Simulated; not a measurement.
All numbers below come from DFT PBE, scalar-relativistic, plane waves, PAW. All cells share a 420 eV cutoff and Γ-centred k meshes spaced about 0.3 Å⁻¹ or finer (0.25 for metals, 2π included). No spin polarisation in the final relaxations.

All energies are static (0 K, no zero-point motion). All come from trial cells, and lower structures may exist.

Task: Which of these relaxed structures of ScBSb3 is the lowest in energy?
1.

```cif
data_structure
_symmetry_space_group_name_H-M 'P3m1'
_symmetry_Int_Tables_number 156
_cell_length_a 3.6058
_cell_length_b 3.6058
_cell_length_c 10.5392
_cell_angle_alpha 90.000
_cell_angle_beta 90.000
_cell_angle_gamma 120.000
_cell_volume 118.67
loop_
_atom_site_label
_atom_site_type_symbol
_atom_site_symmetry_multiplicity
_atom_site_Wyckoff_symbol
_atom_site_fract_x
_atom_site_fract_y
_atom_site_fract_z
_atom_site_occupancy
Sc1 Sc 1 a 0.00000 0.00000 0.24756 1
B1 B 1 b 0.33333 0.66667 0.66332 1
Sb1 Sb 1 b 0.33333 0.66667 0.45124 1
Sb2 Sb 1 a 0.00000 0.00000 0.74586 1
Sb3 Sb 1 c 0.66667 0.33333 0.03801 1
```

2.

```cif
data_structure
_symmetry_space_group_name_H-M 'R-3:H'
_symmetry_Int_Tables_number 148
_cell_length_a 7.6030
_cell_length_b 7.6030
_cell_length_c 13.3493
_cell_angle_alpha 90.000
_cell_angle_beta 90.000
_cell_angle_gamma 120.000
_cell_volume 668.28
loop_
_atom_site_label
_atom_site_type_symbol
_atom_site_symmetry_multiplicity
_atom_site_Wyckoff_symbol
_atom_site_fract_x
_atom_site_fract_y
_atom_site_fract_z
_atom_site_occupancy
Sc1 Sc 6 c 0.33333 0.66667 0.91068 1
B1 B 6 c 0.33333 0.66667 0.60494 1
Sb1 Sb 18 f 0.65293 0.72990 0.08525 1
```

3.

```cif
data_structure
_symmetry_space_group_name_H-M 'R-3c:H'
_symmetry_Int_Tables_number 167
_cell_length_a 8.7913
_cell_length_b 8.7913
_cell_length_c 10.0175
_cell_angle_alpha 90.000
_cell_angle_beta 90.000
_cell_angle_gamma 120.000
_cell_volume 670.50
loop_
_atom_site_label
_atom_site_type_symbol
_atom_site_symmetry_multiplicity
_atom_site_Wyckoff_symbol
_atom_site_fract_x
_atom_site_fract_y
_atom_site_fract_z
_atom_site_occupancy
Sc1 Sc 6 b 0.00000 0.00000 0.00000 1
B1 B 6 a 0.00000 0.00000 0.25000 1
Sb1 Sb 18 e 0.41001 0.33333 0.58333 1
```

Result: 2. It has space group R-3 (No. 148); the next, 3, with space group R-3c (No. 167), lies 52 meV/atom higher. The shortest distance is 1.65 Å (B–B) in the lowest and 2.26 Å (B–Sb) in the next. The lowest holds B–B pairs (shortest 1.65 Å); the next holds Sb–Sb chains (shortest 3.04 Å).

No dispersion correction is applied, so the spacing and binding between layers, chains or molecules are poorly described (P3m1), and this can change margins and order among such cells. Spin–orbit coupling, which can matter for Sb, is left out. Cells relaxed within their symmetry can be saddle points. Some types were kept out of the candidates beforehand, so the set may lack a known form.

Timing: 6 of the runs behind this (PBE cell relaxation; inputs of 5 to 10 atoms) took 63 s to 5.4 min of wall time each (median 3.2 min), on one thread of Arm Neoverse V2. Launch command: `dft run input.yaml --threads 1 --pin off --max-ram 2560MiB --backend cpu --events-out ev --progress --plain --runs-dir out`. The hosts were shared, so the times are rough. The program was a development build.
